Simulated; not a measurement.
# PbI2 (CdI2 type): bands and what follows from them, part 2 of 2

Aim: the bands of PbI2 (CdI2 type) near the Fermi level, with what follows from them: effective masses and transport coefficients.

DFT PBE, scalar-relativistic, plane waves, PAW. Earlier steps stand in the parts before.

### Step 5. States of the whole zone by energy, transport at constant relaxation time

The input, input.yaml:

```yaml
crystal:
  lattice:
    - [4.5569277798, 0.0, 0.0]
    - [-2.2784638899, 3.9464152205, 0.0]
    - [0.0, 0.0, 6.9710955488]
  atoms:
    - { symbol: Pb, position: [0.0, 0.0, 0.0] }
    - { symbol: I, position: [0.3333333333, 0.6666666667, 0.2706247439] }
    - { symbol: I, position: [0.6666666667, 0.3333333333, 0.7293752561] }
basis:
  ecutwfc: 420
  ecutrho_ratio: 4
kpoints:
  mp_grid: { grid: [10, 10, 6] }
hamiltonian:
  xc: pbe
scf:
  occupations: { method: gaussian, width: 0.05 }
output:
  forces: true
  stress: true
  eigenvalues: true
  states_by_energy: { minimum_broadening: 0.05 }
```

Launch:

```bash
dft run input.yaml --threads 4 --pin off --max-ram 9216MiB --backend cpu --events-out ev --progress --plain --runs-dir out
```

Standard output:

```text
Warning: RAYON_NUM_THREADS=4 ignored (pool sized by the plan → 4); use --threads N
Engine: dft, aarch64-unknown-linux-gnu
Pseudopotentials: kind: paw
Pseudopotential: Pb, paw, valence charge 14, recommended cutoff 420 eV (normal), Pb.paw
Pseudopotential: I, paw, valence charge 17, recommended cutoff 420 eV (normal), I.paw
Functional definition: PBE
  parameter kappa = 0.804
  parameter beta = 0.06672455060314922
  exchange = pbe_x(kappa = kappa, mu = beta*pi^2/3)
  correlation = pbe_c(beta = beta)
Crystal: 3 atoms, lattice volume = 125.365 Å³
Basis set: ecut = 420 eV, 2453 PW (Γ), exchange–correlation on 64×64×96 points (8 copies of the dense FFT grid, shifted against one another)
Bands: 29, of which v1, the nominal top of the filled ones, is band 24 counted from 1 (23 counted from 0)
Symmetry: 12 space group operations
Space group: P-3m1 (ITA 164), of the structure as read, at distance tolerance 5.0e-5 Å
k-points: 72 of 600
Non-local potential: Pb, projectors of the file, l = 0: 2, l = 1: 2, l = 2: 2, l = 3: 2
Non-local potential: I, projectors of the file, l = 0: 2, l = 1: 2, l = 2: 2, l = 3: 2
PAW form: soft (Blöchl's): semilocal exchange-correlation on the pseudo side does not see the compensation charge
PAW one-centre angular grid: Pb, 590 points (default); XC on 64 Gauss nodes
PAW one-centre angular grid: I, 590 points (default); XC on 64 Gauss nodes
Initial density: superposition of atomic densities (neutral atoms: chi_scale 0, normalization atom), corrected by the library's trained network
Initial wavefunctions: pseudopotential atomic-orbital guess
Functional: x = pbe(κ = 0.804, μ = 0.2195149727645171), c = pbe(β = 0.06672455060314922)
SCF iter   1: F=—  HF=-26934.190314 eV  |F-HF|=—  |Δ(HF+E_count)|=         —  Δρ=6.20e-4  dr2=3.36e-4  ethr=1.77e-3  ⟨swp⟩=8.4  Hψ=10443  notcnv=0
preconditioner: auto → Resta (q_TF=auto, 2.325 Å⁻¹)  ε∞=2.7  [insulator: Δε(μ)=2.186 eV  Ē_g=13.403 eV  σ=0.050 eV  W_gap=1.00  n_scr=22 (ndim 8)  ℏωp=17.5 eV  f_vac=0.111  D(μ)=0.00/eV (n_scr^D=0)  ε∞_Penn≈2.7]
SCF iter   2: F=—  HF=-26934.188644 eV  |F-HF|=—  |Δ(HF+E_count)|=   1.67e-3  Δρ=4.24e-4  dr2=1.93e-4  ethr=7.00e-7  ⟨swp⟩=3.0  Hψ=5094  notcnv=0  defer=12
SCF iter   3: F=—  HF=-26934.188671 eV  |F-HF|=—  |Δ(HF+E_count)|=   2.67e-5  Δρ=2.68e-4  dr2=5.66e-5  ethr=4.03e-7  ⟨swp⟩=2.3  Hψ=3754  notcnv=0  defer=12
SCF iter   4: F=—  HF=-26934.188752 eV  |F-HF|=—  |Δ(HF+E_count)|=   8.17e-5  Δρ=5.09e-5  dr2=2.78e-6  ethr=1.18e-7  ⟨swp⟩=2.0  Hψ=3744  notcnv=0  defer=12
SCF iter   5: F=—  HF=-26934.188758 eV  |F-HF|=—  |Δ(HF+E_count)|=   5.75e-6  Δρ=4.08e-5  dr2=1.84e-6  ethr=5.79e-9  ⟨swp⟩=2.0  Hψ=2664  notcnv=0  defer=12
SCF iter   6: F=-26934.188757 eV  HF=-26934.188757 eV  |F-HF|=3.31e-9  |Δ(HF+E_count)|=   6.81e-7  Δρ=4.12e-6  dr2=2.07e-8  ethr=2.08e-10  ⟨swp⟩=9.4  Hψ=11915  notcnv=0
SCF 1 converged in 6 iterations: F = -26934.188757 eV  dr2 = 2.07e-8
NSCF: frozen V_eff on 8 k-points
SCF converged after 6 iterations
Free energy (F): -26934.188757 eV
Harris-Foulkes:  -26934.188757 eV  (|F-HF|=3.31e-9)
Internal energy: -26934.188757 eV  (E = F + TS)
E sigma→0 (E₀):  -26934.188757 eV
Fermi energy:    6.307815 eV
--- Per-component energies (eV) ---
  E_band       = -870.357675
  E_kinetic    = 663.811640
  E_local      = -5444.773350  (includes V_loc(G=0)·N_el)
  E_nonlocal   = 167.950425
  E_hartree    = 2647.125341
  E_xc         = -477.049851
  E_vxc        = -389.472823  (∫ρ·V_xc dr)
  E_paw        = -20034.761873  (= ΣΔE_a)
  E_vpaw       = -1162.119568  (= ΣTr[D̂ρ^β])
  E_aug_tail   = 0.000027  (compensation charges beyond the density's cutoff)
  E_ewald      = -4456.491116
  E_smearing   = -0.000000  (= −TS)
  E_closure    = 0.000000  (closes the sum)
  Σ components = -26934.188757   (vs F -26934.188757, Δ=0.00e0)
--- Forces (eV/Å), atoms counted from 1 ---
  atom   1  Pb     0.00000000     0.00000000     0.00000000
  atom   2  I      0.00000000    -0.00000000     0.00700124
  atom   3  I      0.00000000     0.00000000    -0.00700124
  max |Σ_I F_I| component: 2.31e-18 eV/Å
--- Stress (GPa, compression-positive) ---
        1.348332      -0.000000      -0.000000
       -0.000000       1.348332       0.000000
       -0.000000       0.000000       1.330836
  P = ⅓ Tr σ = 1.3425 GPa (13.425 kbar)
--- Band table (eV; the first three rows and the last of 72) ---
  k-point 0: bands = ["-38.7337", "-38.7336", "-38.7332", "-38.7332", "-38.7328", "-38.7328", "-38.7275", "-38.7275", "-38.7275", "-38.7275", "-10.9913", "-10.9913", "-10.9768", "-10.9706", "-10.9706", "-7.0152", "-6.2780", "-1.7869", "3.9841", "4.1960", "4.1960", "4.2478", "4.2478", "4.4415", "7.6868", "8.5209", "8.5209", "11.6142", "12.5591"]
  k-point 1: bands = ["-38.7337", "-38.7336", "-38.7332", "-38.7332", "-38.7328", "-38.7328", "-38.7275", "-38.7275", "-38.7275", "-38.7275", "-10.9913", "-10.9913", "-10.9767", "-10.9706", "-10.9706", "-6.9807", "-6.3296", "-1.7362", "3.6824", "4.1222", "4.1222", "4.3332", "4.3332", "4.7369", "7.6172", "8.4694", "8.4694", "11.6832", "12.3471"]
  k-point 2: bands = ["-38.7336", "-38.7336", "-38.7332", "-38.7332", "-38.7328", "-38.7328", "-38.7275", "-38.7275", "-38.7275", "-38.7275", "-10.9913", "-10.9913", "-10.9767", "-10.9706", "-10.9706", "-6.8902", "-6.4534", "-1.6328", "3.3344", "4.0589", "4.0589", "4.4201", "4.4201", "5.0778", "7.4745", "8.3699", "8.3699", "11.5713", "12.6093"]
  k-point 71: bands = ["-38.7336", "-38.7336", "-38.7332", "-38.7330", "-38.7329", "-38.7328", "-38.7274", "-38.7274", "-38.7273", "-38.7273", "-11.0130", "-11.0018", "-10.9707", "-10.9675", "-10.9630", "-6.2327", "-6.2043", "-2.2697", "2.1818", "2.2205", "2.6019", "4.3870", "4.4058", "5.0301", "8.3969", "8.4812", "9.2185", "12.1695", "12.6476"]
```

Run time: 4.3 min. Hardware: 4 threads of Arm Neoverse V1, shared host; peak memory 1.3 GiB.

Read off: volume 41.788 Å³/atom, pressure 1.34 GPa, gap on the mesh 2.18 eV.

A script then sums the file of states by energy over Fermi windows, for rigid-band transport at a constant relaxation time τ. Negative carriers are holes, and the chemical potential counts from the run's Fermi level:

```csv
T (K),electrons added (10¹⁹ cm⁻³),chemical potential (eV),σ/τ xx (10²⁰/Ω m s),Seebeck xx (μV/K),Seebeck zz (μV/K),Lorenz xx (10⁻⁸ V²/K²)
600,1,1.060,0.00936,-289,-271,1.99
600,-1,-0.964,0.00265,519,498,2.42
600,10,1.232,0.0823,-129,-108,2.21
600,-10,-1.089,0.0262,331,314,2.27
600,100,1.553,0.509,-63,-143,2.48
600,-100,-1.243,0.247,169,162,1.80
900,1,0.978,0.00821,-359,-354,2.10
900,-1,-0.816,0.00237,585,578,1.56
900,10,1.192,0.0744,-185,-195,2.23
900,-10,-0.997,0.0235,389,383,1.53
900,100,1.526,0.484,-91,-176,2.36
900,-100,-1.200,0.223,202,203,1.37
```

### Step 6. Summary of results

This closing draws on all 2 parts.

| quantity | value |
| --- | --- |
| mass at the valence edge, x y z | 0.75 0.75 0.59 |
| mass at the conduction edge, x y z | 0.23 0.23 1.03 |
| largest S²σ/τ along x | at 900 K with 100 × 10¹⁹ cm⁻³ holes, S = 202 μV/K |

In words: Electrons are lighter than the top holes: the harmonic means over x, y and z are 0.32 and 0.69. Among the cases computed, S²σ/τ along x is largest at 900 K for hole doping of 100 × 10¹⁹ cm⁻³. That is the edge of the range tried, not a located peak. The gap is the Kohn–Sham one, unshifted (where it is too small, thermally excited carriers are overstated). Spin–orbit coupling is left out, though the cell holds Pb; in elements this heavy it can shift levels and gaps by tenths of an eV. No dispersion term is included, so distances between weakly bound layers or units are the least certain numbers.
